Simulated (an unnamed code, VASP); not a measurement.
# One calculation of NiO, two programs

```
Ni O
1.0
     1.48026    0.85463    2.41724
    -1.48026    0.85463    2.41724
     0.00000   -1.70925    2.41724
Ni O
1 1
Cartesian
  1.4803 0.8546 2.4172
  0.0000 0.0000 3.6259
```

Alike in both runs: functional PBE; k mesh 14 × 14 × 14; occupations gaussian, width 0.05 eV; no spin polarisation.

The unnamed code relaxed the structure, and its values are those at the end. VASP's run is a single point on that final structure, the one shown.

|  | VASP | unnamed code |
| --- | --- | --- |
| version | VASP 6.6.1 | unnamed code |
| potentials or method | VASP PAW PBE potentials, release 64 (Ni, O) | scalar-relativistic, plane waves, PAW |
| plane-wave cutoff (eV) | 520 | 420 |
| valence electrons in the cell | 16 | 24 |

The unnamed code gave:

| Item | Value |
| --- | --- |
| gap on the k mesh at the Fermi level (eV) | none |
| pressure (GPa) | -3.9 |

Task: What did VASP give for the same quantities?

Result: gap on the k mesh at the Fermi level (eV): none; pressure (GPa): -3.8.

A gap of «none» marks a metal or a gap that the smearing closes. The functional is the same, so the differences come from potentials, cutoffs and numerics. The two sets of potentials don't hold the same shells in valence. The unnamed code warned: «near_symmetry_operations_not_taken».

Caveats: the run has no spin polarisation; semilocal functionals often make such compounds metallic where correlation or magnetic order opens a gap, which also shifts bond lengths. Spin polarisation is off, so any magnetic state and its effect on volume and gap are missing.

Run times:

- unnamed code: 7.8 s of wall time on 1 thread of an Intel Xeon Platinum 8488C (Sapphire Rapids), started by `dft run input.yaml --threads 1 --pin off --max-ram 2560MiB --backend cpu --events-out ev --progress --plain --runs-dir out`.

Each time is that of a single run on a host shared with other jobs, which can slow it. The unnamed code's time covers its whole relaxation, of 2 steps. The unnamed code was a development build.
